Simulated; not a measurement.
# AlCr2 (I4/mmm): equation of state

Computed with an electronic-structure code (DFT PBE, scalar-relativistic, plane waves, PAW, unless a step's input says otherwise).

These runs use a low cutoff (300 eV) and a coarse mesh on purpose, to show what cheap settings give: their numbers aren't properties of the material.

## 1. Starting point

It takes space group I4/mmm (No. 139, tetragonal). Conventional cell: a = 2.982 Å, b = 2.982 Å, c = 8.694 Å, α = 90.00°, β = 90.00°, γ = 90.00°. Al (site symmetry 4/mmm) is surrounded by 10 Cr at 2.63 to 2.77 Å and 4 Al at 2.98 Å. Around Cr (site symmetry 4mm) lie 4 Cr at 2.43 Å and 5 Al at 2.63 to 2.77 Å.

Structure file:

```cif
data_structure
_symmetry_space_group_name_H-M 'P 1'
_symmetry_Int_Tables_number 1
_cell_length_a 2.9824
_cell_length_b 2.9824
_cell_length_c 8.6941
_cell_angle_alpha 90.000
_cell_angle_beta 90.000
_cell_angle_gamma 90.000
_cell_volume 77.33
loop_
_atom_site_label
_atom_site_type_symbol
_atom_site_fract_x
_atom_site_fract_y
_atom_site_fract_z
_atom_site_occupancy
Al1 Al 0.00000 0.00000 0.00000 1
Cr1 Cr 0.00000 0.00000 0.31906 1
Cr2 Cr 0.00000 0.00000 0.68094 1
Al2 Al 0.50000 0.50000 0.50000 1
Cr3 Cr 0.50000 0.50000 0.81906 1
Cr4 Cr 0.50000 0.50000 0.18094 1
```

This cell comes from an earlier session at PBE: 12.889 Å³/atom at 0.02 GPa, on a 6×6×2 mesh. The large moments point both ways and cancel.

Volume factors to run: 0.980, 1.020, 0.960, 1.040.

## 2. At 0.980 of the relaxed volume

Contents of input.yaml:

```yaml
crystal:
  lattice:
    - [2.9624258445, 0.0, 0.0]
    - [0.0, 2.9624258445, 0.0]
    - [0.0, 0.0, 8.6357728319]
  atoms:
    - { symbol: Al, position: [0.0, 0.0, 0.0] }
    - { symbol: Cr, position: [0.0, 0.0, 0.3190613528], spin: 1.35 }
    - { symbol: Cr, position: [0.0, 0.0, 0.6809386472], spin: 1.35 }
    - { symbol: Al, position: [0.5, 0.5, 0.5] }
    - { symbol: Cr, position: [0.5, 0.5, 0.8190616969], spin: -1.35 }
    - { symbol: Cr, position: [0.5, 0.5, 1.1809383031], spin: -1.35 }
basis:
  ecutwfc: 300
  ecutrho_ratio: 4
kpoints:
  mp_grid: { grid: [6, 6, 2] }
hamiltonian:
  xc: pbe
scf:
  occupations: { method: gaussian, width: 0.05 }
output:
  forces: true
  stress: true
  eigenvalues: true
  populations: true
magnetization:
  spin_polarized: true
relax:
  f_tol: 0.01
  max_steps: 40
  cell: { stress_tol: 0.1, fix: [volume] }
```

On the command line:

```console
$ dft run input.yaml --threads 1 --pin off --max-ram 2560MiB --backend cpu --events-out ev --progress --plain --runs-dir out
```

What time and memory should one allow on 1 thread of Arm Neoverse V1, shared host?

About 55 s, with a peak of 0.38 GiB.
